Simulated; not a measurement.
NaH with Te replacing H: Gradients around a point defect

Defect: Te replacing H, cell charge -1, 54 atoms; a supercell of NaH (rock salt type, Fm-3m) built from a Materials Project structure (computed, not necessarily an observed phase), with the ions relaxed around the defect (PBE).

Space group Fm-3m (No. 225); a = 14.3185 Å.

| site | Wyckoff | site symmetry | x | y | z |
| --- | --- | --- | --- | --- | --- |
| Na1 | 32f | .3m | 0.3357 | 0.8357 | 0.8357 |
| Na2 | 24e | 4m.m | 0.5000 | 0.0000 | 0.8099 |
| Na6 | 48h | m.m2 | 0.8326 | 0.1674 | 0.0000 |
| Na27 | 4a | m-3m | 0.0000 | 0.5000 | 0.5000 |
| Te | 4b | m-3m | 0.5000 | 0.0000 | 0.0000 |
| H29 | 48i | m.m2 | 0.6747 | 0.1747 | 0.0000 |
| H32 | 32f | .3m | 0.8341 | 0.1659 | 0.1659 |
| H42 | 24e | 4m.m | 0.0000 | 0.5000 | 0.3398 |

One atom of each set is listed; the run and its k-mesh use a cell of 54 atoms with edges of 10.12, 10.12, 10.12 Å.

Level of theory: DFT, r2SCAN, plane waves and PAW, scalar-relativistic, 500 eV cutoff, Γ-centred 3×3×3 k-points, Fermi–Dirac smearing 0.01 eV, cell charge -1.

V_zz is the principal component of the electric field gradient with the largest magnitude, η = (V_xx − V_yy)/V_zz and C_Q = eQV_zz/h.

Moments used: Q(23Na) = 104.0 mb; Q(2H) = 2.858 mb. A dash for C_Q marks nuclei without such a moment.

(1) List the sites by distance from the defect with their parameters.

## Answers

(1) The run is not spin-polarised.

| site | atoms alike | distance (Å) | V_zz (10²¹ V/m²) | η | C_Q (MHz) |
| --- | --- | --- | --- | --- | --- |
| Te | 1 | 0.00 | 0.00 | – | – |
| Na2 | 6 | 2.72 | -2.16 | 0.00 | -5.42 |
| H29 | 12 | 3.54 | -0.052 | 0.73 | -0.004 |
| Na1 | 8 | 4.07 | 0.20 | 0.00 | 0.491 |
| H42 | 6 | 4.86 | 0.11 | 0.00 | 0.008 |
| Na6 | 12 | 5.33 | -0.38 | 0.31 | -0.947 |
| H32 | 8 | 5.85 | <0.005 | – | ≈0 |
| Na27 | 1 | 7.16 | 0.00 | – | 0 |

In the pure host every site is cubic and has no gradient, so all of these come from the defect and its images.

The impurity has 6 Na at 2.72 Å.

The defect repeats with the cell of 54 atoms, so it feels its images. Na6, H32 and Na27 lie about as near to a second image as to the first, so V_zz and η there (zeros too) aren't those beside a lone defect. The relaxation keeps the site symmetry m-3m of the start, so the impurity can't leave its site; a start off the site could end lower. A uniform background compensates the cell's charge. Without spin–orbit coupling the gradients at and beside Te can be off by some per cent, at some sites by more.

The run behind this (54 atoms in its input) took 2.4 min of wall time on one thread of Arm Neoverse V2. Launch command: `dft run input.yaml --threads 1 --pin off --max-ram 3072MiB --backend cpu --events-out ev --progress --plain --runs-dir out`. The machine was shared, and the program was a development build.
